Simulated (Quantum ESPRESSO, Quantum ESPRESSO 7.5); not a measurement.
**ZnS, zinc blende or diamond type, strained in the (001) plane: a series in biaxial strain in the plane**

Aim: how the results for ZnS, zinc blende or diamond type, strained in the (001) plane change with biaxial strain in the plane.

Program: Quantum ESPRESSO 7.5. Level of theory: plane-wave DFT, PBE, GBRV ultrasoft pseudopotentials. Results are calculated unless marked as measured.

## 1. Set-up

Symmetry: F-43m, No. 216, cubic system. Conventional cell: a = 5.450 Å, b = 5.450 Å, c = 5.450 Å, α = 90.00°, β = 90.00°, γ = 90.00°. Nearest to Zn lie 4 S at 2.36 Å. S has 4 Zn at 2.36 Å nearest. Farther neighbours and most contacts between anions are not listed.

Set-up: The cubic cell is relaxed first; each member is held at its strain in the plane while the axis along [001] relaxes. pwcond (ikind = 0) gives the complex bands along [001] at three points across. Fixed occupations.

Members -2, -1, 0, 1 and 2 took the same steps and show in the table alone.

## 2. Variable-cell relaxation of the reference

The bulk crystal is relaxed in cell and atoms; the members are built on its lattice constants.

ref.vc.in

```
&control
  prefix = 'ref.vc'
  outdir = './out'
  pseudo_dir = './pseudo'
  nstep = 40
  forc_conv_thr = 0.001
  calculation = 'vc-relax'
/
&system
  ibrav = 0
  nat = 4
  ntyp = 2
  ecutwfc = 50
  ecutrho = 250
  occupations = 'fixed'
/
&electrons
  conv_thr = 1e-10
  mixing_beta = 0.6
  electron_maxstep = 120
/
&ions
/
&cell
  press_conv_thr = 0.2
/
ATOMIC_SPECIES
  Zn  65.3800  zn_pbe_v1.uspp.F.UPF
  S   32.0600  s_pbe_v1.4.uspp.F.UPF
CELL_PARAMETERS angstrom
  3.85373195746668 0.00000000000000 0.00000000000000
  0.00000000000000 3.85373195746668 0.00000000000000
  0.00000000000000 0.00000000000000 5.45000000000000
ATOMIC_POSITIONS crystal
  Zn  0.000000000000 0.000000000000 0.000000000000
  S   0.500000000000 0.000000000000 0.250000000000
  Zn  0.500000000000 0.500000000000 0.500000000000
  S   0.000000000000 0.500000000000 0.750000000000
K_POINTS automatic
  6 6 6 0 0 0
```

Command:

```
OMP_NUM_THREADS=1 mpirun -n 4 pw.x -nk 4 -in ref.vc.in > ref.vc.out
```

What it wrote:

```text
Program PWSCF v.7.5 starts
[citation notice left out]

     Parallel version (MPI & OpenMP), running on       4 processor cores
     Number of MPI processes:                 4
     Threads/MPI process:                     1

     MPI processes distributed on     1 nodes
[...]
Current dimensions of program PWSCF are:
     Max number of different atomic species (ntypx) = 10
     Max number of k-points (npk) =  40000
     Max angular momentum in pseudopotentials (lmaxx) =  4
     Found identity + ( -0.5000 -0.5000 -0.5000) symmetry
     This is a supercell, fractional translations are disabled
     Message from routine setup:
     using ibrav=0 with symmetry is DISCOURAGED, use correct ibrav instead

     K-points division:     npool     =       4
     Subspace diagonalization in iterative solution of the eigenvalue problem:
     a serial algorithm will be used

     G-vector sticks info
     --------------------
     sticks:   dense  smooth     PW     G-vecs:    dense   smooth      PW
     Sum        1049     845    249                36347    26131    4273

     Using Slab Decomposition

     bravais-lattice index     =            0
     lattice parameter (alat)  =       7.2825  a.u.
     unit-cell volume          =     546.2056 (a.u.)^3
     number of atoms/cell      =            4
     number of atomic types    =            2
     number of electrons       =        52.00
     number of Kohn-Sham states=           26
     kinetic-energy cutoff     =      50.0000  Ry
     charge density cutoff     =     250.0000  Ry
     scf convergence threshold =      1.0E-10
     mixing beta               =       0.6000
     number of iterations used =            8  plain     mixing
     energy convergence thresh.=      1.0E-04
     force convergence thresh. =      1.0E-03
     press convergence thresh. =      2.0E-01
     Exchange-correlation=  SLA  PW   PBX  PBC
                           (   1   4   3   4   0   0   0)
     nstep                     =           40

     celldm(1)=   7.282498  celldm(2)=   0.000000  celldm(3)=   0.000000
     celldm(4)=   0.000000  celldm(5)=   0.000000  celldm(6)=   0.000000

     crystal axes: (cart. coord. in units of alat)
               a(1) = (   1.000000   0.000000   0.000000 )
               a(2) = (   0.000000   1.000000   0.000000 )
               a(3) = (   0.000000   0.000000   1.414214 )

     reciprocal axes: (cart. coord. in units 2 pi/alat)
               b(1) = (  1.000000  0.000000  0.000000 )
               b(2) = (  0.000000  1.000000  0.000000 )
               b(3) = (  0.000000  0.000000  0.707107 )

     PseudoPot. # 1 for Zn read from file:
     ./pseudo/zn_pbe_v1.uspp.F.UPF
     Pseudo is Ultrasoft, Zval = 20.0
     Generated by new atomic code, or converted to UPF format
     Using radial grid of  943 points,  6 beta functions with:
                l(1) =   0
                l(2) =   0
                l(3) =   1
                l(4) =   1
                l(5) =   2
                l(6) =   2
     Q(r) pseudized with  8 coefficients,  rinner =    1.100   1.100   1.100
                                                       1.100   1.100

     PseudoPot. # 2 for S  read from file:
     ./pseudo/s_pbe_v1.4.uspp.F.UPF
     Pseudo is Ultrasoft + core correction, Zval =  6.0
     Generated by new atomic code, or converted to UPF format
     Using radial grid of  907 points,  6 beta functions with:
                l(1) =   0
                l(2) =   0
                l(3) =   1
                l(4) =   1
                l(5) =   2
                l(6) =   2
     Q(r) pseudized with  8 coefficients,  rinner =    1.300   1.300   1.300
                                                       1.300   1.300

     atomic species   valence    mass     pseudopotential
     Zn               20.00    65.38000     Zn( 1.00)
     S                 6.00    32.06000     S ( 1.00)

      8 Sym. Ops. (no inversion) found

   Cartesian axes

     site n.     atom                  positions (alat units)
         1        Zn     tau(   1) = (   0.0000000   0.0000000   0.0000000  )
         2        S      tau(   2) = (   0.5000000   0.0000000   0.3535534  )
         3        Zn     tau(   3) = (   0.5000000   0.5000000   0.7071068  )
         4        S      tau(   4) = (   0.0000000   0.5000000   1.0606602  )

     number of k points=    40
                       cart. coord. in units 2pi/alat
        k(    1) = (   0.0000000   0.0000000   0.0000000), wk =   0.0092593
        k(    2) = (   0.0000000   0.0000000   0.1178511), wk =   0.0185185
        k(    3) = (   0.0000000   0.0000000   0.2357023), wk =   0.0185185
        k(    4) = (   0.0000000   0.0000000  -0.3535534), wk =   0.0092593
        k(    5) = (   0.0000000   0.1666667   0.0000000), wk =   0.0370370
        k(    6) = (   0.0000000   0.1666667   0.1178511), wk =   0.0740741
        k(    7) = (   0.0000000   0.1666667   0.2357023), wk =   0.0740741
        k(    8) = (   0.0000000   0.1666667  -0.3535534), wk =   0.0370370
        k(    9) = (   0.0000000   0.3333333   0.0000000), wk =   0.0370370
        k(   10) = (   0.0000000   0.3333333   0.1178511), wk =   0.0740741
[...]
k(   40) = (  -0.5000000  -0.5000000  -0.3535534), wk =   0.0092593

     Dense  grid:    36347 G-vectors     FFT dimensions: (  40,  40,  54)

     Smooth grid:    26131 G-vectors     FFT dimensions: (  36,  36,  48)

     Estimated max dynamical RAM per process >      73.04 MB

     Estimated total dynamical RAM >     265.56 MB

     Initial potential from superposition of free atoms

     starting charge      51.9996, renormalised to      52.0000
     Starting wfcs are   34 randomized atomic wfcs

     total cpu time spent up to now is        1.4 secs

     per-process dynamical memory:    57.8 Mb

     Self-consistent Calculation

     iteration #  1     ecut=    50.00 Ry     beta= 0.60
     Davidson diagonalization with overlap
     ethr =  1.00E-02,  avg # of iterations =  1.1

     Threshold (ethr) on eigenvalues was too large:
     Diagonalizing with lowered threshold

     Davidson diagonalization with overlap
     ethr =  4.09E-04,  avg # of iterations =  2.0

     total cpu time spent up to now is        3.8 secs

     total energy              =    -971.46559286 Ry
     estimated scf accuracy    <       0.21291235 Ry

     iteration #  2     ecut=    50.00 Ry     beta= 0.60
[...]
total energy              =    -971.52695120 Ry
     estimated scf accuracy    <       0.08392268 Ry

     iteration #  3     ecut=    50.00 Ry     beta= 0.60
[...]
S                0.0000000000        0.5000000000        0.7500000149

[...]
NEW-OLD atomic charge density approx. for the potential
     New effective cutoffs (rho, wfc):  250.31   50.19

     total cpu time spent up to now is       36.2 secs

     per-process dynamical memory:    85.2 Mb

     Self-consistent Calculation

     iteration #  1     ecut=    50.00 Ry     beta= 0.60
     Davidson diagonalization with overlap
     ethr =  1.00E-06,  avg # of iterations =  2.0

     Threshold (ethr) on eigenvalues was too large:
     Diagonalizing with lowered threshold

     Davidson diagonalization with overlap
     ethr =  1.07E-09,  avg # of iterations =  5.1

     total cpu time spent up to now is       39.7 secs

     total energy              =    -971.54415306 Ry
     estimated scf accuracy    <       0.00000046 Ry

[...]
iteration #  8     ecut=    50.00 Ry     beta= 0.60
[...]
End of self-consistent calculation

[...]
highest occupied level (ev):     6.4762

!    total energy              =    -971.54415314 Ry
     estimated scf accuracy    <          7.1E-13 Ry

     The total energy is the sum of the following terms:
     one-electron contribution =    -914.35134368 Ry
     hartree contribution      =     470.54099899 Ry
     xc contribution           =    -101.37050727 Ry
     ewald contribution        =    -426.36330118 Ry

     convergence has been achieved in   8 iterations

     Forces acting on atoms (cartesian axes, Ry/au):

     atom    1 type  1   force =     0.00000000    0.00000000    0.00000000
     atom    2 type  2   force =     0.00000000    0.00000000    0.00000002
     atom    3 type  1   force =     0.00000000    0.00000000    0.00000000
     atom    4 type  2   force =     0.00000000    0.00000000   -0.00000002

     Total force =     0.000000     Total SCF correction =     0.000000
     SCF correction compared to forces is large: reduce conv_thr to get better values

     Computing stress (Cartesian axis) and pressure

          total   stress  (Ry/bohr**3)                   (kbar)     P=       -0.45
  -0.00000255   0.00000000   0.00000000           -0.37        0.00        0.00
   0.00000000  -0.00000255   0.00000000            0.00       -0.37        0.00
   0.00000000   0.00000000  -0.00000402            0.00        0.00       -0.59

     Energy error            =      2.0E-05 Ry
     Gradient error          =      2.3E-08 Ry/Bohr
     Cell gradient error     =      5.9E-01 kbar

     number of scf cycles    =   3
     number of bfgs steps    =   2

     enthalpy           old  =    -971.5441328180 Ry
     enthalpy           new  =    -971.5441531381 Ry

     CASE: enthalpy          _new < enthalpy          _old

     new trust radius        =       0.0011737125 bohr
     new conv_thr            =            1.0E-12 Ry

     new unit-cell volume =    542.80504 a.u.^3 (    80.43541 Ang^3 )
     density =      4.02318 g/cm^3

CELL_PARAMETERS (angstrom)
   3.845983136   0.000000000   0.000000000
   0.000000000   3.845983136   0.000000000
   0.000000000   0.000000000   5.437916323

ATOMIC_POSITIONS (crystal)
Zn               0.0000000000        0.0000000000        0.0000000000
S                0.5000000000        0.0000000000        0.2499999933
Zn               0.5000000000        0.5000000000        0.5000000000
S                0.0000000000        0.5000000000        0.7500000067

[...]
NEW-OLD atomic charge density approx. for the potential
     New effective cutoffs (rho, wfc):  250.43   50.22

     total cpu time spent up to now is       51.4 secs

     per-process dynamical memory:    85.2 Mb

[...]
!    total energy              =    -971.54415370 Ry
[...]
Total force =     0.000000     Total SCF correction =     0.000000
[...]
Self-consistent Calculation

     iteration #  1     ecut=    50.00 Ry     beta= 0.60
     Davidson diagonalization with overlap
     ethr =  1.00E-06,  avg # of iterations =  8.9

     total cpu time spent up to now is       68.8 secs

     total energy              =    -971.46859492 Ry
     estimated scf accuracy    <       0.21106520 Ry

[...]
iteration # 14     ecut=    50.00 Ry     beta= 0.60
[...]
End of self-consistent calculation

          k = 0.0000 0.0000 0.0000 (  3243 PWs)   bands (ev):

  -118.3495-118.3495 -72.5192 -72.5191 -72.5190 -72.5190 -72.5189 -72.5189
    -6.5287  -5.3327   0.2131   0.2236   0.2236   0.2237   0.5520   0.5520
     0.7012   0.7013   0.7728   0.9098   2.0014   4.3305   4.3305   6.4846
     6.4846   6.4851

          k = 0.0000 0.0000 0.1181 (  3243 PWs)   bands (ev):

  -118.3495-118.3495 -72.5193 -72.5190 -72.5190 -72.5189 -72.5189 -72.5189
    -6.4605  -5.4279   0.2061   0.2154   0.2405   0.2405   0.5231   0.5231
     0.6940   0.7061   0.7680   0.8047   2.3284   4.4524   4.4524   5.9040
     6.2977   6.2977

          k = 0.0000 0.0000 0.2362 (  3247 PWs)   bands (ev):

  -118.3495-118.3495 -72.5192 -72.5191 -72.5190 -72.5190 -72.5189 -72.5189
    -6.2670  -5.6746   0.1900   0.1968   0.2895   0.2895   0.4507   0.4507
     0.6762   0.6932   0.7192   0.7549   3.0494   4.7932   4.7932   4.9189
     5.8373   5.8373

          k = 0.0000 0.0000-0.3543 (  3224 PWs)   bands (ev):

  -118.3495-118.3495 -72.5191 -72.5191 -72.5189 -72.5189 -72.5189 -72.5189
    -5.9839  -5.9839   0.1840   0.1840   0.3644   0.3644   0.3644   0.3644
     0.6643   0.6643   0.7371   0.7371   3.9408   3.9408   5.2875   5.2875
     5.2875   5.2875

          k =-0.0000 0.1670 0.0000 (  3235 PWs)   bands (ev):

  -118.3495-118.3495 -72.5193 -72.5190 -72.5190 -72.5190 -72.5188 -72.5188
    -6.3951  -5.3357   0.2231   0.2444   0.2548   0.2726   0.5249   0.5651
     0.6935   0.7054   0.7534   0.9897   1.9853   3.7675   4.5173   5.3284
     6.1007   6.4017

          k =-0.0000 0.1670 0.1181 (  3236 PWs)   bands (ev):

  -118.3495-118.3495 -72.5193 -72.5190 -72.5190 -72.5190 -72.5188 -72.5188
    -6.3326  -5.4167   0.2334   0.2575   0.2576   0.2698   0.4969   0.5363
     0.6996   0.6996   0.7540   0.8784   2.2062   3.9855   4.6262   4.8231
     6.2465   6.2470

[...]
highest occupied level (ev):     6.4851

!    total energy              =    -971.54406717 Ry
     estimated scf accuracy    <          1.6E-13 Ry

     The total energy is the sum of the following terms:
     one-electron contribution =    -914.19366461 Ry
     hartree contribution      =     470.47609621 Ry
     xc contribution           =    -101.37156134 Ry
     ewald contribution        =    -426.45493743 Ry

     convergence has been achieved in  14 iterations

     Forces acting on atoms (cartesian axes, Ry/au):

     atom    1 type  1   force =     0.00000000    0.00000000    0.00000000
     atom    2 type  2   force =     0.00000000    0.00000000    0.00000003
     atom    3 type  1   force =     0.00000000    0.00000000    0.00000000
     atom    4 type  2   force =     0.00000000    0.00000000   -0.00000003

     Total force =     0.000000     Total SCF correction =     0.000000
     SCF correction compared to forces is large: reduce conv_thr to get better values

     Computing stress (Cartesian axis) and pressure

          total   stress  (Ry/bohr**3)                   (kbar)     P=       -0.10
  -0.00000020   0.00000000   0.00000000           -0.03        0.00        0.00
   0.00000000  -0.00000020   0.00000000            0.00       -0.03        0.00
   0.00000000   0.00000000  -0.00000154            0.00        0.00       -0.23

[...]
=------------------------------------------------------------------------------=
   JOB DONE.
=------------------------------------------------------------------------------=
```

The job ended after 90 s (4 MPI ranks of Arm Neoverse V1, shared host; peak memory 0.43 GiB).

The steps of the relaxation:

```csv
step,energy less that of the first step (eV),largest force (eV/Å),volume (Å³)
1,0.0000,0.0000,80.94
2,-0.0004,0.0000,80.76
3,-0.0007,0.0000,80.49
4,-0.0007,0.0000,80.44
5,0.0005,0.0000,80.44
```

```csv
cell as run,before,after,change
a (Å),3.854,3.846,-0.2 %
b (Å),3.854,3.846,-0.2 %
c (Å),5.450,5.438,-0.2 %
volume (Å³/atom),20.23,20.11,-0.6 %
```

The relaxed structure:

```cif
data_structure
_symmetry_space_group_name_H-M 'P 1'
_symmetry_Int_Tables_number 1
_cell_length_a 3.8460
_cell_length_b 3.8460
_cell_length_c 5.4379
_cell_angle_alpha 90.000
_cell_angle_beta 90.000
_cell_angle_gamma 90.000
_cell_volume 80.44
loop_
_atom_site_label
_atom_site_type_symbol
_atom_site_fract_x
_atom_site_fract_y
_atom_site_fract_z
_atom_site_occupancy
Zn1 Zn 0.00000 0.00000 0.00000 1
S2 S 0.50000 0.00000 0.25000 1
Zn3 Zn 0.50000 0.50000 0.50000 1
S4 S 0.00000 0.50000 0.75000 1
```

 The last row is no step: it is a fresh SCF in the final cell with a new plane-wave basis, +1 meV from the row before.

Numbers from this step:

```
free energy                    : -13218.5304 eV
valence top, on the run's zero : 6.485 eV
```

[end of part 1 of 5]

[Logs are printed without paths, hosts, clocks, repeated set-up lines and the standing remarks that a program may print on its own settings, such as how far it seeks lower states.]

[Hosts, paths, dates, database ids (printed as entryN), source tags and the programs' standing remarks are cut or masked in the printed files.]

[Maps of the electrostatic potential energy from the unnamed code leave out the sawtooth potential of an applied field or a dipole correction, so their vacuum need not be flat; planar profiles and work functions include it.]
